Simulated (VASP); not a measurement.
Wanted: the native input for a VASP 6.6.1 run.

- Task: single point
- Functional: PBE
- Potentials or basis: VASP PAW PBE potentials, release 64 (Cu, O)
- Cutoff: 520 eV
- k mesh: 16 × 16 × 16
- Occupations: gaussian, width 0.1 eV
- Spin: no spin polarisation
- Dipole correction: no
- Further INCAR settings: ALGO = Fast; EDIFF = 1e-06; NBANDS = 21

The structure of Cu2O lies in POSCAR:

```
Cu2O
1.0
    0.0000000000      2.5846981099      2.5846981099
    2.5846981099      0.0000000000      2.5846981099
    2.5846981099      2.5846981099      0.0000000000
Cu O
2 1
Direct
    0.2500000000      0.2500000000      0.2500000000
    0.7500000000      0.7500000000      0.7500000000
    0.0000000000      0.0000000000      0.0000000000
```

The cell was built by a generator and needn't be a form met in nature.

These files were run (other wordings do the same):

INCAR

```
SYSTEM = Cu2O
ALGO     = Fast           ! electronic algorithm
EDIFF    = 1E-6           ! SCF threshold, eV
ENCUT    = 520            ! plane-wave cutoff, eV
GGA      = PE             ! functional
ISIF     = 2              ! what is computed and relaxed
ISMEAR   = 0              ! smearing method
LASPH    = .True.         ! aspherical terms in the spheres
LCHARG   = .True.         ! write CHGCAR
LELF     = .True.         ! ELF
LREAL    = .False.        ! projectors in reciprocal space
LVHAR    = .True.       
LWAVE    = .False.        ! write WAVECAR
NBANDS   = 21             ! bands
NELM     = 100            ! most SCF steps
PREC     = Accurate       ! precision mode
SIGMA    = 0.1            ! smearing width, eV
```

KPOINTS

```
k-points
0
Gamma
  16 16 16
  0 0 0
```

Potentials or basis: VASP PAW PBE potentials, release 64 (Cu, O).

Command:

```sh
$ cat potpaw_PBE.64/Cu/POTCAR potpaw_PBE.64/O/POTCAR > POTCAR
$ mpirun -np 1 vasp_std > vasp.out
```

It gave:

| Quantity | Value |
| --- | --- |
| Pressure | 0.6 GPa |
| Band gap on the k mesh | none (metal or under the smearing width) |

Caveat: the run has no spin polarisation; semilocal functionals often make such compounds metallic where correlation or magnetic order opens a gap, which also shifts bond lengths.

Run time: 77 s on 1 thread of Intel(R) Xeon(R) Platinum 8488C (Sapphire Rapids), on a shared host, peak memory 0.21 GiB.
